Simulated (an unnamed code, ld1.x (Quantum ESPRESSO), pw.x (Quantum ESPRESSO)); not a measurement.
## Ni: does the ultrasoft potential hold in the solid?

* Element: Ni (Z = 28)
* Generator: ld1.x (Quantum ESPRESSO) 7.5
* Type: ultrasoft
* Functional: PBEsol
* Relativity: scalar-relativistic
* Frozen core: [Ar]
* Valence charge: 10
* Reference configuration: 3d8 4s2 4p0
* Partial waves: 4s (bound): rcut 2.00, rcutus 2.25 bohr; 4s channel at 1.7 Ry: rcut 2.00, rcutus 2.25 bohr; 4p (bound, empty): rcut 1.95, rcutus 2.70 bohr; 4p channel at 2 Ry: rcut 1.95, rcutus 2.70 bohr; 3d (bound): rcut 1.10, rcutus 1.35 bohr; 3d channel at 3.2 Ry: rcut 1.10, rcutus 1.35 bohr
* Local potential: all-electron potential smoothed inside 2.15 bohr (lloc = -1)
* Core correction: none
* Augmentation charge: PSQ, radius 1.05 bohr

Crystal test: bcc Ni in pw.x 7.5, no spin, 17³ k-points, Fermi–Dirac smearing 0.01 Ry, cutoffs 135/900 Ry. The reference is all-electron LAPW (unnamed code) with the same functional, mesh and smearing; V0 and B0 come from Birch–Murnaghan fits to the pressures at five volumes. Errors are pseudo minus all-electron; Δ is the rms difference of the E(V) curves that follow from these fits, minima aligned, over ±6 % about the mean V0. Mesh and smearing are coarse, so the numbers serve the comparison and aren't converged zero-temperature values; the lattice is a test structure that the element need not adopt. Spin polarisation and strong correlation are left out, which matters for this element.

All-electron: a0 = 2.754 Å (V0 = 10.44 Å³/atom), B0 = 224.2 GPa.

**Question.** How far does the potential miss the all-electron equation of state?

**Answer.** mean pressure error (GPa): +53.46. The pressure does not cross zero within the volumes sampled, so no fit is given. The largest radius (2.70 bohr) exceeds half the bond length (2.25 bohr), so the spheres overlap, which is one possible source of error among others. This is a poor potential for the solid.

| V (Å³/atom) | P all-electron (GPa) | P pseudo (GPa) |
| --- | --- | --- |
| 9.942 | 12.33 | 76.71 |
| 10.203 | 5.42 | 63.73 |
| 10.465 | -0.55 | 52.31 |
| 10.727 | -5.70 | 42.36 |
| 10.988 | -10.14 | 33.56 |

**Question.** At the middle volume, how do free energy and pressure move when the wave cutoff is lowered (ecutrho held at 900 Ry)?

**Answer.**

```
cutoff (Ry)  shift of F (meV/atom)  shift of P (GPa)
         61                 +586.2            +12.18
         81                 +185.4            -12.41
        108                  +15.1             +1.33
```

The run at the middle volume (165 k-points, 19 iterations) took about 82 s on one core of a shared host (Intel(R) Xeon(R) Platinum 8488C, 192 threads, 744 GiB, load 100).
